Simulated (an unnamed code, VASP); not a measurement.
## SiS2: VASP beside the unnamed code

```
Si S
1.0
    -4.42464    4.42464    4.42464
     4.42464   -4.42464    4.42464
     4.42464    4.42464   -4.42464
Si S
3 6
Direct
  0.50000 0.00000 0.50000
  0.50000 0.50000 0.00000
  0.00000 0.50000 0.50000
  0.50000 0.75000 0.25000
  0.50000 0.25000 0.75000
  0.25000 0.75000 0.50000
  0.75000 0.25000 0.50000
  0.25000 0.50000 0.75000
  0.75000 0.50000 0.25000
```

Alike in both runs: functional PBE; k mesh 6 × 6 × 6; occupations gaussian, width 0.1 eV; no spin polarisation.

The unnamed code relaxed the structure, and its values are those at the end. VASP's run is a single point on that final structure, the one shown.

|  | VASP | unnamed code |
| --- | --- | --- |
| version | VASP 6.6.1 | unnamed code |
| potentials or method | VASP PAW PBE potentials, release 64 (Si, S) | scalar-relativistic, plane waves, PAW |
| plane-wave cutoff (eV) | 520 | 420 |
| valence electrons in the cell | 48 | 48 |

|  | VASP | unnamed code | unnamed code less VASP |
| --- | --- | --- | --- |
| gap on the k mesh at the Fermi level (eV) | none | none | - |
| pressure (GPa) | -0.1 | 0.0 | +0.09 |

A gap of «none» marks a metal or a gap that the smearing closes.

Time and hardware:

- unnamed code: 49 s of wall time on 1 thread of an Arm Neoverse V1, started by `dft run input.yaml --threads 1 --pin off --max-ram 2048MiB --backend cpu --events-out ev --progress --plain --runs-dir out`.

Each run was timed once on a host shared with other jobs, which can slow it. The unnamed code's time covers its whole relaxation, of 4 steps. The unnamed code was a development build. These times show the scale of the cost.
